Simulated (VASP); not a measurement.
# PbS, self-consistent run: which settings are enough?

PbS, molecule in box, 2 atoms in the cell. RevPBE; PAW potentials S, Pb_d (PBE set). VASP 6.6.1. The cell is changed on purpose: last atom moved by 0.04 Å along z.

Wanted: energy within 10 meV/atom.

What the run is for: energy.

Caution: the series after EDIFF ran at its loose choice, so their scatter is partly unfinished convergence.

POSCAR:
```
PbS
1.0
    9.0000000000      0.0000000000      0.0000000000
    0.0000000000      9.0000000000      0.0000000000
    0.0000000000      0.0000000000     12.0000000000
S Pb
1 1
Direct
    0.5014444400      0.5023333300      0.4075473800
    0.5014444400      0.5023333300      0.6014526200
```

The series start from Plane-wave cutoff (eV): 340; Precision mode (PREC): Accurate; Electronic threshold (eV): 1e-6; Bands in all (NBANDS): 20; Aspherical gradient terms in the spheres (LASPH): yes; Projection operators (LREAL): Auto, ROPT -0.00025; Electronic algorithm: ALGO=Normal; Placing of the Fermi level (EFERMI): EFERMI=MIDGAP; Use of symmetry (ISYM): defaults; Density mixing: defaults. Each series keeps the choices made before it, and each single choice may use up half of a tolerance.

## Plane-wave cutoff (eV)

| Plane-wave cutoff (eV) | Energy less reference (meV/atom) | SCF iterations |
|---|---|---|
| 260 | 4 | 27 |
| 300 | 2 | 28 |
| 340 | 2 | 27 |
| 390 | 1 | 28 |
| 470 | 0 | 28 |
| 590 (reference) | 0 | 28 |

Chosen: 260, the loosest value from which every tighter one stays within half of the tolerance.

## Precision mode (PREC)

| Precision mode (PREC) | Energy less reference (meV/atom) | SCF iterations |
|---|---|---|
| SingleN | -7 | 26 |
| Normal | -1 | 28 |
| Accurate (reference) | 0 | 27 |

Chosen: Normal.

## Electronic threshold (eV)

| Electronic threshold (eV) | Energy less reference (meV/atom) | SCF iterations | Time (s) |
|---|---|---|---|
| 0.001 | 1 | 18 | 4.1 |
| 0.0001 | 0 | 22 | 5.0 |
| 1e-5 | 0 | 25 | 5.7 |
| 1e-6 | 0 | 28 | 6.4 |
| 1e-7 | 0 | 30 | 6.9 |
| 1e-8 (reference) | 0 | 32 | 7.4 |

Chosen: 0.001.

## Bands in all (NBANDS)

| Bands in all (NBANDS) | Energy less reference (meV/atom) | SCF iterations | Time (s) |
|---|---|---|---|
| 11 | -1 | 18 | 3.6 |
| 12 | 0 | 17 | 3.4 |
| 14 | 0 | 17 | 3.6 |
| 16 | -1 | 19 | 4.0 |
| 20 | -1 | 18 | 4.1 |
| 30 (reference) | 0 | 17 | 4.4 |

Chosen: 11.

## Aspherical gradient terms in the spheres (LASPH)

| Aspherical gradient terms in the spheres (LASPH) | Energy less reference (meV/atom) | SCF iterations | Time (s) |
|---|---|---|---|
| yes | 0 | 18 | 3.6 |
| no | 2 | 18 | 2.9 |

Chosen: yes; no other choice that stays within half of the tolerance saves 30 % of the time.

## Projection operators (LREAL)

| Projection operators (LREAL) | Energy less reference (meV/atom) | SCF iterations | Time (s) |
|---|---|---|---|
| Auto, ROPT -0.005 | -1 | 15 | 3.0 |
| Auto, ROPT -0.002 | -2 | 18 | 3.6 |
| Auto, ROPT -0.001 | -1 | 17 | 3.4 |
| Auto, ROPT -0.0005 | 3 | 15 | 3.0 |
| Auto, ROPT -0.00025 | 0 | 18 | 3.6 |
| Auto, ROPT -0.0001 | 0 | 17 | 3.4 |
| False (reference) | 0 | 18 | 3.5 |

Chosen: Auto, ROPT -0.005.

## Electronic algorithm

| Electronic algorithm | Energy less reference (meV/atom) | SCF iterations | Time (s) |
|---|---|---|---|
| ALGO=Normal | 0 | 15 | 3.0 |
| ALGO=Fast | -2 | 18 | 3.5 |
| ALGO=VeryFast | -4 | 22 | 4.3 |
| ALGO=All ISEARCH=1 | -3 | 17 | 4.6 |
| ALGO=All ISEARCH=0 | -3 | 17 | 4.6 |
| ALGO=Damped TIME=0.4 | -3 | 21 | 4.0 |
| ALGO=Damped TIME=0.1 | -3 | 33 | 6.1 |

Chosen: ALGO=Normal.

## Placing of the Fermi level (EFERMI)

| Placing of the Fermi level (EFERMI) | Energy less reference (meV/atom) | SCF iterations |
|---|---|---|
| EFERMI=MIDGAP | 0 | 15 |
| EFERMI=LEGACY | 0 | 15 |

Chosen: EFERMI=MIDGAP.

## Use of symmetry (ISYM)

| Use of symmetry (ISYM) | Energy less reference (meV/atom) | SCF iterations |
|---|---|---|
| defaults | 0 | 15 |
| ISYM=1 | 0 | 15 |
| ISYM=0 | 0 | 15 |
| ISYM=-1 | 0 | 15 |

Chosen: defaults.

## Density mixing

| Density mixing | Energy less reference (meV/atom) | SCF iterations | Time (s) |
|---|---|---|---|
| defaults | 0 | 15 | 3.0 |
| AMIN=0.01 | -2 | 18 | 3.7 |
| AMIX=0.2 AMIN=0.01 | -2 | 20 | 4.2 |
| BMIX=3.0 AMIN=0.01 | -1 | 27 | 6.0 |
| AMIX=0.1 BMIX=0.0001 | -4 | 17 | 3.7 |
| AMIX=0.2 | -4 | 15 | 3.2 |
| BMIX=0.0001 | -4 | 14 | 3.0 |
| MIXPRE=0 | 0 | 15 | 3.2 |

Chosen: defaults.

## All choices together

| Input | Energy less reference (meV/atom) |
|---|---|
| the program's defaults (naive) | 12 |
| chosen settings | 2 |
| reference settings throughout | 0 |

The tolerance is met.

## The input

INCAR:
```
SYSTEM = PbS
GGA      = RE             ! functional
ISMEAR   = 0              ! smearing method
SIGMA    = 0.03           ! smearing width, eV
LWAVE    = .FALSE.        ! write WAVECAR
LCHARG   = .FALSE.        ! write CHGCAR
ISIF     = 0              ! what is computed and relaxed
PREC     = Normal         ! precision mode
LASPH    = .TRUE.         ! aspherical terms in the spheres
LREAL    = Auto         
ALGO     = Normal         ! electronic algorithm
EDIFF    = 0.001          ! SCF threshold, eV
NELM     = 120            ! most SCF steps
GGA_COMPAT= .FALSE.      
ENCUT    = 260            ! plane-wave cutoff, eV
EFERMI   = MIDGAP       
NELMDL   = -8           
NBANDS   = 11             ! bands
ROPT     = -0.005 -0.005 
```

KPOINTS:
```
k-points
0
Gamma
  1 1 1
```

Commands:
```
cat potpaw_PBE.64/S/POTCAR potpaw_PBE.64/Pb_d/POTCAR > POTCAR
mpirun -np 1 vasp_gam > vasp.out
```

The chosen input took VASP 6.6.1 3.0 s on 1 core (Intel Xeon 6975P-C (Granite Rapids)), a shared host.

## An input that fails: too few bands

VASP's message: The number of bands is not sufficient to hold all electrons. I am sorry, but this calculation does not make sense. If you want to calculate only selected states, you need to set either EFERMI or EREF. EREF specifies around which energy states are supposed to be calculated. I found NBANDS = 9, NELECT = ….

Changes against the starting input:
```
- NELM = 120
- NBANDS = 20
+ NELM = 80
+ NBANDS = 9
```
